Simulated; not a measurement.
**Which arrangement of a defect in zincblende BN is lowest?**

Calculated with an electronic-structure code (density functional theory, PAW, plane waves); no spin–orbit coupling unless a column names it. Supercell B32N33, charge 0, a = 7.212 Å, b = 7.212 Å, c = 7.212 Å, α = 90.00°, β = 90.00°, γ = 90.00°, the single k point (¼, ¼, ¼) without its symmetry partners. All starts hold the same atoms, so total energies compare directly. Each was relaxed with PBEsol in a fixed cell; other functionals are single points on PBEsol atoms.

Starts (places in fractions of the cell):
- start 1: an added N started as a split pair with a N atom at (0.625, 0.625, 0.625)
- start 2: N started in the widest void at (0.375, 0.375, 0.375)

Problem. Which start is likely to end lowest, and by about how much?

Solution. PBEsol: start 1, by 6.46 eV over the next; HSE06: start 1, by 7.24 eV over the next.

```
  start  PBEsol energy above the lowest (eV)  HSE06 energy above the lowest (eV)  moment (μB; PBEsol, HSE06)    nearest atoms at the end (Å)
start 1                                 0.00                                0.00                    1.0; 1.0  N 1.27, B 1.43, B 1.43, B 2.20
start 2                                 6.46                                7.24                  3.0‡; 3.0‡  B 1.57, B 1.57, B 1.57, B 1.61
```

The functionals agree on the lowest. By HSE06 the Boltzmann weight of the second against the lowest is about 3e-37 at 1000 K, before site counts and vibrations. The ends differ in spin, and semilocal functionals are unreliable for the order of spin states.

Nearest atoms count from the first placed atom, else from the first vacant site. Each end is a point of small forces, not tested as a minimum, and a lower structure may exist that no start reached.

‡ the moment ended far from its start, and no run at another spin was made to compare.

Wall times with 65 atoms in the input: PBEsol relaxation (2 runs), 6.5 to 39 s each on 7 to 8 threads, plus one NVIDIA GB200 GPU for one of the runs; HSE06 single point (2 runs), 9.4 s to 1.8 min each on 7 to 8 threads, plus one NVIDIA GB200 GPU for one of the runs. They ran on 7 to 8 threads of Arm Neoverse V2, plus one NVIDIA GB200 GPU for 2 of the runs. Launch command of the longest: `dft run in.yaml --threads 7 --pin off --max-ram 13300MiB --runs-dir r --events-out ev --progress --plain`. This isn't a like-for-like benchmark. The hosts were shared, and the program was a development build.
